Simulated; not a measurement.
## Structure relaxation of Al2Cu

Computed with DFT PBE, scalar-relativistic, plane waves, PAW. Cutoff 420 eV, Γ-centred k mesh, Gaussian smearing, no spin polarisation in the final step.

The start puts Al2Cu on the sites of a reported MgGa2 cell (P6_3/mmc, No. 194), with Cu in place of Mg, Al in place of Ga, at a guessed volume.

```yaml
crystal:
  lattice:
    - [4.10035, 0.00000, 0.00000]
    - [-2.05017, 3.55100, 0.00000]
    - [0.00000, 0.00000, 6.59190]
  atoms:
    - { symbol: Al, position: [0.33333, 0.66667, 0.45000] }
    - { symbol: Al, position: [0.66667, 0.33333, 0.95000] }
    - { symbol: Al, position: [0.33333, 0.66667, 0.05000] }
    - { symbol: Al, position: [0.66667, 0.33333, 0.55000] }
    - { symbol: Cu, position: [0.00000, 0.00000, 0.25000] }
    - { symbol: Cu, position: [0.00000, 0.00000, 0.75000] }
```

Cell and atoms relax at zero pressure; the relaxation can't lower the symmetry of the start. After a coarse first stage the cell is made exact in the group found at 0.06 Å.

Formation energies are uncorrected and refer to the elements' standard structures at the same level.

(1) Which crystal results?

(2) What are its volume, energy, density and gap?

Results:

(1) It keeps P6_3/mmc (No. 194), but not the shape of the type it started on. Conventional cell: a = 2.879 Å, c = 12.366 Å. Al has 3 Cu at 2.57 Å and 9 Al at 2.82–2.88 Å; Cu has 6 Al at 2.57 Å and 6 Cu at 2.88 Å.

Space group P6_3/mmc (No. 194). a = 2.879 Å, b = 2.879 Å, c = 12.366 Å, α = 90.00°, β = 90.00°, γ = 120.00°
```csv
atom,site,symmetry,x,y,z
Al,4f,3m.,0.3333,0.6667,0.4080
Cu,2b,-6m2,0.0000,0.0000,0.2500
```

(2) The volume per atom is 14.79 Å³, the density is 4.40 g/cm³ and the energy over the elements is -0.10 eV/atom. The gap on the 15×15×4 mesh is 0 eV (a metal).

The final run used a 15×15×4 mesh on its 6-atom cell and 0.10 eV smearing. For metals, differences of a few meV/atom aren't resolved. A structure relaxed within its symmetry needn't be a true minimum.

Time and hardware: 6 timed runs behind this took 1.9 s to 7.5 min of wall time each (median 30 s), on one thread (processor not recorded). Among them: PBE single point, 3.7 s; PBE cell relaxation (3 runs), 55 s to 7.5 min each. The times give a sense of scale, and aren't a controlled comparison. The program was a development build.
